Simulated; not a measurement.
The calculation used an electronic-structure code, DFT PBE, scalar-relativistic, plane waves, PAW. Settings: cutoff 420 eV, Γ-centred meshes spaced at most about 0.3 Å⁻¹, and about 0.25 Å⁻¹ or finer for metals (2π included), Gaussian smearing. Spin is collinear in cells that carry moments; the others ran without spin or lost their moments.

These are static total energies at zero pressure.

Compare these two cells of TiW₃C₄, each relaxed at this level.

1. (parallel moments up to 0.3 μB)

```xyz
8
Lattice="2.9395 0.0000 0.0000 -1.4698 2.5457 0.0000 0.0000 0.0000 11.3035" Properties=species:S:1:pos:R:3 pbc="T T T"
Ti    0.0000    0.0000    0.0000
W     0.0000    0.0000    8.5047
W     0.0000    0.0000    2.7988
W     0.0000    0.0000    5.6517
C     1.4698    0.8486    9.8478
C     1.4698    0.8486    1.4557
C     1.4698    0.8486    4.2445
C     1.4698    0.8486    7.0590
```

2. (no moments)

```xyz
8
Lattice="5.8827 0.0000 0.0000 -2.9414 5.0946 0.0000 0.0000 0.0000 2.8230" Properties=species:S:1:pos:R:3 pbc="T T T"
Ti    0.0000    0.0000    0.0000
W     2.9414    0.0154    0.0000
W     1.4840    2.5396    0.0000
W     4.3987    2.5396    0.0000
C     4.3795    0.8679    1.4115
C     2.9414    3.3589    1.4115
C     1.5032    0.8679    1.4115
C     0.0000    3.3964    1.4115
```

Question: Which placement of the atoms is lower in energy, and by how much?

Answer: Cell 1 is lower, by 61 meV/atom. The two share one framework of sites and differ in which element sits where. Cell 1 has Ti and W ordered on tungsten carbide sites, space group P-6m2 (No. 187), 10.6 Å³/atom and no gap on its mesh; cell 2 has Ti and W ordered on tungsten carbide sites, space group P-6m2 (No. 187), 10.6 Å³/atom and no gap. Counting C atoms around Ti and W (those within 1.25 times the shortest such distance or 1.15 times the sum of covalent radii), cell 1 and cell 2 both have Ti 6, W 6. Their magnetic states differ too, which can make part of the margin. In cell 1, Ti is surrounded by 6 C at 2.24 Å, 2 W at 2.80 Å and 6 Ti at 2.94 Å; around W on a site of symmetry 3m lie 6 C at 2.16–2.23 Å, 1 Ti at 2.80 Å and 7 W at 2.85–2.94 Å; C on its first site is surrounded by 3 W at 2.16 Å and 3 Ti at 2.24 Å; 2 more sites not described. In cell 2, Ti is surrounded by 6 C at 2.24 Å, 2 Ti at 2.82 Å and 6 W at 2.94 Å; W is surrounded by 6 C at 2.19–2.22 Å, 6 W at 2.82–2.97 Å and 2 Ti at 2.94 Å; C on a site of symmetry mm2 has 4 W at 2.19 Å and 2 Ti at 2.24 Å; 1 more site not described. Both come from invented guesses. Shaken at random and relaxed again, cell 2 came back.

Spin–orbit coupling, which can matter for W, is left out. Another magnetic order may lie lower.
